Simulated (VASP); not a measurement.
Here is a VASP 6.6.1 calculation.

INCAR

```
ALGO = Normal
EDIFF = 1E-7
ENCUT = 520
GGA = PS
ISIF = 2
ISMEAR = 1
LASPH = T
LCHARG = F
LREAL = F
LWAVE = F
NBANDS = 11
NELM = 120
PREC = Accurate
SIGMA = 0.1
```

Contents of KPOINTS:

```
k-points
0
Gamma
  31 31 31
```

Contents of POSCAR:

```
Ni
1.0
    0.0000000000      1.7600000000      1.7600000000
    1.7600000000      0.0000000000      1.7600000000
    1.7600000000      1.7600000000      0.0000000000
Ni
1
Direct
    0.0000000000      0.0000000000      0.0000000000
```

Potentials or basis: VASP PAW PBE potentials, release 64 (Ni).

Command:

```sh
$ cat potpaw_PBE.64/Ni/POTCAR > POTCAR
$ mpirun -np 1 vasp_std > vasp.out
```

Question: Estimate the band gap on the k mesh.

Answer: None (metal or under the smearing width).

Question: What does it give for the pressure?

Answer: -11.2 GPa.

Caveat: the PAW data sets were made with another functional, which shifts forces and pressure a little; the run has no spin polarisation. Spin polarisation is off, so any magnetic state and its effect on volume and gap are missing.

The PBEsol single point behind this took 97 s on one MPI rank of Intel Xeon Platinum 8259CL (Skylake/Cascade Lake). The host was shared with other jobs.
